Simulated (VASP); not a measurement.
# WS2 in VASP: single point with PBEsol+D3(BJ)

Aim: the single point of WS2 with PBEsol+D3(BJ).

Everything below comes from runs of VASP 6.6.1. Logs are shortened: lines on timing, memory, paths and dates and some standing lists are left out, and cuts for length are marked.

**1. The structure**

The cell holds a slab with vacuum, 3 atoms: a = 3.124 Å, b = 3.124 Å, c = 24.540 Å, α = 90.00°, β = 90.00°, γ = 120.00°.

The cell was built by a generator and needn't be a form met in nature.

**2. Single point, PBEsol+D3(BJ)**

Contents of INCAR:

```
SYSTEM = WS2
ALGO = Normal ; DIPOL = 0.5 0.5 0.379
EDIFF = 1E-6 ; ENCUT = 520
GGA = PS ; IDIPOL = 3
ISIF = 2 ; ISMEAR = 0
IVDW = 12 ; LASPH = .True.
LCHARG = .False. ; LDIPOL = .True.
LREAL = .False. ; LWAVE = .False.
NBANDS = 20 ; NELM = 100
PREC = Accurate ; SIGMA = 0.04
```

Contents of KPOINTS:

```
k-points
0
Gamma
  12 12 1
  0 0 0
```

Contents of POSCAR:

```
WS2
1.0
    3.1236310588      0.0000000000      0.0000000000
   -1.5618155294      2.7051438490      0.0000000000
    0.0000000000      0.0000000000     24.5400000000
S W
2 1
Direct
    0.6666666667      0.3333333333      0.3145017898
    0.6666666667      0.3333333333      0.4424342328
    0.3333333333      0.6666666667      0.3785857305
```

Potentials or basis: VASP PAW PBE potentials, release 64 (S, W_sv).

The run is started by

```sh
$ cat potpaw_PBE.64/S/POTCAR potpaw_PBE.64/W_sv/POTCAR > POTCAR
$ mpirun -np 1 vasp_std > vasp.out
```

OUTCAR:

```text
SYSTEM = WS2
   EDIFF = 1E-6
   ENCUT = 520
   GGA = PS
   ISIF = 2
   ISMEAR = 0
   IVDW = 12
   LASPH = .True.
   LREAL = .False.
   NELM = 100
   PREC = Accurate
 IVDW          = 12

 ion  position               nearest neighbor table
   1  0.667  0.333  0.315-   3 2.39   3 2.39   3 2.39
   2  0.667  0.333  0.442-   3 2.39   3 2.39   3 2.39
   3  0.333  0.667  0.379-   2 2.39   2 2.39   2 2.39   1 2.39   1 2.39   1 2.39

  LATTYP: Found a hexagonal cell.
 ALAT       =     3.1236310588
 C/A-ratio  =     7.8562415145

  Lattice vectors:

 A1 = (   3.1236310588,   0.0000000000,   0.0000000000)
 A2 = (  -1.5618155294,   2.7051438490,   0.0000000000)
 A3 = (   0.0000000000,   0.0000000000,  24.5400000000)

Analysis of symmetry for initial positions (statically):
=====================================================================
 Subroutine PRICEL returns:
 Original cell was already a primitive cell.

 Routine SETGRP: Setting up the symmetry group for a
 hexagonal supercell.

 Subroutine GETGRP returns: Found  6 space group operations
 (whereof  6 operations were pure point group operations)
 out of a pool of 24 trial point group operations.

The static configuration has the point symmetry C_3v.

Analysis of symmetry for dynamics (positions and initial velocities):
=====================================================================
 Subroutine PRICEL returns:
 Original cell was already a primitive cell.

 Routine SETGRP: Setting up the symmetry group for a
 hexagonal supercell.

 Subroutine GETGRP returns: Found  6 space group operations
 (whereof  6 operations were pure point group operations)
 out of a pool of 24 trial point group operations.

The dynamic configuration has the point symmetry C_3v.

 Subroutine INISYM returns: Found  6 space group operations
 (whereof  6 operations are pure point group operations),
 and found     1 'primitive' translations

----------------------------------------------------------------------------------------

                                     Primitive cell

  volume of cell :     207.3598

  direct lattice vectors                    reciprocal lattice vectors
     3.123631059  0.000000000  0.000000000     0.320140241  0.184833054  0.000000000
    -1.561815529  2.705143849  0.000000000     0.000000000  0.369666109  0.000000000
     0.000000000  0.000000000 24.540000000     0.000000000  0.000000000  0.040749796

  length of vectors
     3.123631059  3.123631059 24.540000000     0.369666109  0.369666109  0.040749796

  position of ions in fractional coordinates (direct lattice)
     0.666666667  0.333333333  0.314501790
     0.666666667  0.333333333  0.442434233
     0.333333333  0.666666667  0.378585730

  ion indices of the primitive-cell ions
   primitive index   ion index
                 1           1
                 2           2
                 3           3

----------------------------------------------------------------------------------------

 KPOINTS: k-points

Automatic generation of k-mesh.
 Grid dimensions read from file:
 generate k-points for:   12   12    1

 Generating k-lattice:

  Cartesian coordinates                     Fractional coordinates (reciprocal lattice)
     0.026678353  0.015402755  0.000000000     0.083333333 -0.000000000  0.000000000
     0.000000000  0.030805509  0.000000000     0.000000000  0.083333333  0.000000000
     0.000000000  0.000000000  0.040749796     0.000000000  0.000000000  1.000000000

  Length of vectors
     0.030805509  0.030805509  0.040749796

  Shift w.r.t. Gamma in fractional coordinates (k-lattice)
     0.000000000  0.000000000  0.000000000

 Subroutine IBZKPT returns following result:
 ===========================================

 Found     19 irreducible k-points:

 Following reciprocal coordinates:
            Coordinates               Weight
  0.000000  0.000000  0.000000      1.000000
  0.083333 -0.000000  0.000000      6.000000
  0.166667 -0.000000  0.000000      6.000000
  0.250000  0.000000  0.000000      6.000000
  0.333333 -0.000000  0.000000      6.000000
  0.416667 -0.000000  0.000000      6.000000
[... 11 lines left out ...]
  0.333333  0.250000  0.000000     12.000000
  0.333333  0.333333  0.000000      2.000000
   k-points           NKPTS =     19   k-points in BZ     NKDIM =     19   number of bands    NBANDS=     20
   number of dos      NEDOS =    301   number of ions     NIONS =      3
   total plane-waves  NPLWV = 110592
   dimension x,y,z NGX =    24 NGY =   24 NGZ =  192
   dimension x,y,z NGXF=    48 NGYF=   48 NGZF=  384
   ions per type =               2   1
   NGX,Y,Z   is equivalent  to a cutoff of  12.77, 12.77, 13.01 a.u.
   NGXF,Y,Z  is equivalent  to a cutoff of  25.55, 25.55, 26.01 a.u.
 SYSTEM =  WS2
   PREC   = accura    normal or accurate (medium, high low for compatibility)
   ISTART =      0    job   : 0-new  1-cont  2-samecut
   ICHARG =      2    charge: 1-file 2-atom 10-const
   ISPIN  =      1    spin polarized calculation?
   LNONCOLLINEAR =      F non collinear calculations
   LSORBIT =      F    spin-orbit coupling
   LASPH  =      T    aspherical Exc in radial PAW
   ENCUT  =  520.0 eV  38.22 Ry    6.18 a.u.   5.81  5.81 45.63*2*pi/ulx,y,z
   NELM   =    100;   NELMIN=  2; NELMDL= -5     # of ELM steps
   EDIFF  = 0.1E-05   stopping-criterion for ELM
   LREAL  =      F    real-space projection
   EDIFFG = 0.1E-04   stopping-criterion for IOM
   NSW    =      0    number of steps for IOM
   IBRION =     -1    ionic relax: 0-MD 1-quasi-New 2-CG
   NFREE  =      0    steps in history (QN), initial steepest desc. (CG)
   ISIF   =      2    stress and relaxation
   ISYM   =      2    0-nonsym 1-usesym 2-fastsym
   POTIM  = 0.5000    time-step for ionic-motion
   TEBEG  =    0.0;   TEEND  =   0.0 temperature during run
   PSTRESS=    0.0 pullay stress
   NELECT =      26.0000    total number of electrons
   NUPDOWN=      -1.0000    fix difference up-down
   EMIN   =  10.00;   EMAX   =-10.00  energy-range for DOS
   EFERMI =   0.00;   METHOD = LEGACY
   ISMEAR =     0;   SIGMA  =   0.04  broadening in eV -4-tet -1-fermi 0-gaus
   EFERMI_NEDOS =   21; number of points for ismear=-14 and -15
   IALGO  =     38    algorithm
   IMIX   =      4    mixing-type and parameters
     AMIX     =   0.40;   BMIX     =  1.00
     AMIX_MAG =   1.60;   BMIX_MAG =  1.00
  volume/ion in A,a.u.               =      69.12       466.44
  Fermi-wavevector in a.u.,A,eV,Ry     =   0.819391  1.548424  9.134968  0.671401
  Thomas-Fermi vector in A             =   1.930187
   LORBIT       =      0    0 simple, 1 ext, 2 COOP (PROOUT), +10 PAW based schemes
   GGA     = PS    functional components
   LHFCALC =     F    Hartree Fock is set to
   AEXX    =    0.0000 exact exchange contribution
   IVDW    =    12    specifies the selected vdW correction
   LEPSILON=     F    determine dielectric tensor
   LRPA    =     F    only Hartree local field effects (RPA)
 non-spin polarized calculation
 Gauss-broadening in eV      SIGMA  =   0.04
  energy-cutoff  :      520.00
  volume of cell :      207.36
 maximum number of plane-waves:      5616
 NGX is ok and might be reduce to    24
   NGX = 11   NGY = 11   NGZ = 91

 dipolmoment           0.000000      0.000000     -0.000046 electrons x Angstroem

 number of electron      25.9999997 magnetization

 dipolmoment           0.000000      0.000000      0.000166 electrons x Angstroem

 Free energy of the ion-electron system (eV)
  ---------------------------------------------------
  ext. energy  EPLUGINS =         0.00000000
  ---------------------------------------------------
  free energy    TOTEN  =       -25.24187492 eV

  energy without entropy =      -25.24187492  energy(sigma->0) =      -25.24187492

 E-fermi :  -2.3017     XC(G=0):  -3.2226

 val. band max:       -2.4959915431   @ k =   0.3333   0.3333   0.0000
 cond. band min:      -0.4938117707   @ k =   0.1667   0.1667   0.0000
 fundamental gap:      2.0021797724
 Fermi energy:        -2.3016590271

 k-point     1 :       0.0000    0.0000    0.0000
  band No.  band energies     occupation
      1     -76.3687      2.00000
      2     -40.6682      2.00000
      3     -40.4473      2.00000
      4     -40.4473      2.00000
      5     -17.4757      2.00000
      6     -15.7701      2.00000
[... 12 lines left out ...]
     19       2.8993      0.00000
     20       3.1856      0.00000

 k-point     2 :       0.0833   -0.0000    0.0000
  band No.  band energies     occupation
      1     -76.3672      2.00000
      2     -40.6631      2.00000
      3     -40.4755      2.00000
      4     -40.4538      2.00000
      5     -17.3510      2.00000
      6     -15.7238      2.00000
[... 12 lines left out ...]
     19       3.0429      0.00000
     20       3.4601      0.00000

 k-point     3 :       0.1667   -0.0000    0.0000
  band No.  band energies     occupation
      1     -76.3631      2.00000
      2     -40.6490      2.00000
      3     -40.5520      2.00000
      4     -40.4715      2.00000
      5     -16.9955      2.00000
      6     -15.5918      2.00000
[... 12 lines left out ...]
     19       3.4605      0.00000
     20       3.9323      0.00000

 k-point     4 :       0.2500    0.0000    0.0000
  band No.  band energies     occupation
      1     -76.3576      2.00000
      2     -40.6550      2.00000
      3     -40.6298      2.00000
      4     -40.4956      2.00000
      5     -16.4649      2.00000
      6     -15.3971      2.00000
[... 12 lines left out ...]
     19       4.1037      0.00000
     20       4.5917      0.00000

 k-point     5 :       0.3333   -0.0000    0.0000
  band No.  band energies     occupation
      1     -76.3521      2.00000
      2     -40.7562      2.00000
      3     -40.6105      2.00000
      4     -40.5196      2.00000
      5     -15.8591      2.00000
      6     -15.1816      2.00000
[... 12 lines left out ...]
     19       4.7578      0.00000
     20       4.9789      0.00000

 k-point     6 :       0.4167   -0.0000    0.0000
  band No.  band energies     occupation
      1     -76.3480      2.00000
      2     -40.8292      2.00000
      3     -40.5963      2.00000
      4     -40.5371      2.00000
      5     -15.3401      2.00000
      6     -15.0067      2.00000
[... 12 lines left out ...]
     19       5.0159      0.00000
     20       5.2476      0.00000

 k-point     7 :       0.5000    0.0000    0.0000
  band No.  band energies     occupation
      1     -76.3465      2.00000
      2     -40.8557      2.00000
      3     -40.5911      2.00000
      4     -40.5435      2.00000
      5     -15.1261      2.00000
      6     -14.9382      2.00000
[... 12 lines left out ...]
     19       5.1378      0.00000
     20       5.4797      0.00000
[... 162 lines left out ...]
 k-point    15 :       0.3333    0.1667    0.0000
  band No.  band energies     occupation
      1     -76.3465      2.00000
      2     -40.8049      2.00000
      3     -40.5967      2.00000
      4     -40.5911      2.00000
      5     -15.1536      2.00000
      6     -14.9150      2.00000
[... 12 lines left out ...]
     19       5.8571      0.00000
     20       6.0494      0.00000

 k-point    16 :       0.4167    0.1667    0.0000
  band No.  band energies     occupation
      1     -76.3452      2.00000
      2     -40.8225      2.00000
      3     -40.6078      2.00000
      4     -40.5866      2.00000
      5     -14.9647      2.00000
      6     -14.8480      2.00000
[... 12 lines left out ...]
     19       6.2595      0.00000
     20       6.8346      0.00000

 k-point    17 :       0.2500    0.2500    0.0000
  band No.  band energies     occupation
      1     -76.3465      2.00000
      2     -40.7807      2.00000
      3     -40.6217      2.00000
      4     -40.5911      2.00000
      5     -15.1626      2.00000
      6     -14.9072      2.00000
[... 12 lines left out ...]
     19       5.6541      0.00000
     20       6.0819      0.00000

 k-point    18 :       0.3333    0.2500    0.0000
  band No.  band energies     occupation
      1     -76.3445      2.00000
      2     -40.7854      2.00000
      3     -40.6629      2.00000
      4     -40.5840      2.00000
      5     -14.8715      2.00000
      6     -14.7922      2.00000
[... 12 lines left out ...]
     19       5.3871      0.00000
     20       6.7150      0.00000

 k-point    19 :       0.3333    0.3333    0.0000
  band No.  band energies     occupation
      1     -76.3437      2.00000
      2     -40.7527      2.00000
      3     -40.7128      2.00000
      4     -40.5814      2.00000
      5     -14.7669      2.00000
      6     -14.7412      2.00000
[... 12 lines left out ...]
     19       4.7720      0.00000
     20       6.8917      0.00000

------------------------ aborting loop because EDIFF is reached ----------------------------------------

 vacuum level on the upper side and lower side of the slab       (xc-potential included)        -0.007        -0.010

 Edisp (eV)   -0.75717

 E8    (eV) :    -0.5103

  FORCE on cell =-STRESS in cart. coord.  units (eV):
  Direction    XX          YY          ZZ          XY          YZ          ZX
  --------------------------------------------------------------------------------------
  -------------------------------------------------------------------------------------
  Total       0.10785     0.10785     0.22006    -0.00000    -0.00000     0.00000
  in kB       0.83334     0.83334     1.70027    -0.00000    -0.00000     0.00000
  external pressure =        1.12 kB  Pullay stress =        0.00 kB

 VOLUME and BASIS-vectors are now :
 -----------------------------------------------------------------------------
  energy-cutoff  :      520.00
  volume of cell :      207.36
      direct lattice vectors                 reciprocal lattice vectors
     3.123631059  0.000000000  0.000000000     0.320140241  0.184833054  0.000000000
    -1.561815529  2.705143849  0.000000000     0.000000000  0.369666109  0.000000000
     0.000000000  0.000000000 24.540000000     0.000000000  0.000000000  0.040749796

 POSITION                                       TOTAL-FORCE (eV/Angst)
 -----------------------------------------------------------------------------------
      1.56182      0.90171      7.71787        -0.000000      0.000000     -0.030051
      1.56182      0.90171     10.85734        -0.000000     -0.000000      0.129668
     -0.00000      1.80343      9.29049         0.000000      0.000000     -0.099617
 -----------------------------------------------------------------------------------
    total drift:                               -0.000000     -0.000000     -0.000116

  FREE ENERGIE OF THE ION-ELECTRON SYSTEM (eV)
  ---------------------------------------------------
  free  energy   TOTEN  =       -25.9990443875 eV

  energy  without entropy=      -25.9990443875  energy(sigma->0) =      -25.99904439

 vacuum level on the upper side and lower side of the slab         3.181         3.177
```

It took 90 s on 1 thread of Intel Xeon Platinum 8488C (Sapphire Rapids), shared host; peak memory 0.34 GiB.

Results:

* Free energy: -25.9990 eV
* Largest force: 0.130 eV/Å
* Band gap on the k mesh: 2.00 eV, indirect (least direct gap 2.03 eV)
* Dispersion energy per atom: -0.252 eV

Forces on the atoms (eV/Å):
```
S    0.000  0.000 -0.030
S    0.000  0.000  0.130
W    0.000  0.000 -0.100
```

Levels at points of the mesh, in eV from the valence-band top:
```csv
k point,band 11,band 12,band 13,band 14,band 15,band 16
"(0.00, 0.00, 0.00)",-1.53,-1.53,-0.21,3.05,3.05,3.22
"(0.50, 0.00, 0.00)",-2.25,-1.14,-0.99,3.11,3.49,4.11
```

Caveat: the PAW data sets were made with another functional, which shifts forces and pressure a little; spin-orbit coupling is left out, which moves the levels of the heavy elements. Expect the measured gap to be larger: semilocal functionals such as PBEsol lack the derivative discontinuity.
